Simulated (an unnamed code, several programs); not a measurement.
Ag2S in the antifluorite structure, relaxed with r2SCAN in the unnamed code (plane waves, PAW): space group Fm-3m (No. 225), cubic; conventional cell a = 6.193 Å, 19.80 Å³ an atom. S has 8 Ag at 2.68 Å; Ag has 4 S at 2.68 Å. The cell was then scaled with its shape and fractional coordinates held. The calculation is spin-unpolarised, and the structure need not be a phase that has been made.

| V (Å³/atom) | E (meV/atom) |
| --- | --- |
| 18.609 | 17.94 |
| 19.203 | 4.17 |
| 19.797 | 0.00 |
| 20.984 | 14.36 |

Task: Pass a cubic E = c₀ + c₁u + c₂u² + c₃u³, with u = V − 19.648 Å³, through these points.

Result: c₀ = 0.23, c₁ = -3.285, c₂ = 11.991, c₃ = -1.2083 (meV and Å³).

Task: Where is the minimum, and what bulk modulus follows?

Result: dE/du = 0 at u = +0.140, so V₀ = 19.79 Å³. B = V₀ d²E/dV² = 19.79 × (2c₂ + 6c₃u) = 19.79 × 22.968 = 454 meV/Å³, and 1 meV/Å³ is 0.16022 GPa: 73 GPa. A third-order Birch-Murnaghan fit to all five points gives 19.79 Å³ and 72 GPa.

Task: Predict the energy and the pressure at the withheld volume, 20.390 Å³.

Result: With u = +0.742: E ≈ 3.90 meV and P = −dE/dV ≈ -2.00 GPa. The run gives 3.85 meV and, from its stress, -1.99 GPa.

Run times: 5 of the runs behind this (r2SCAN single point; inputs of 3 atoms) took 1.4 to 1.9 s of wall time each (median 1.6 s), on 2 threads of Intel Xeon Platinum 8488C (Sapphire Rapids). The hosts were shared, so the times are rough. The unnamed code was a development build.
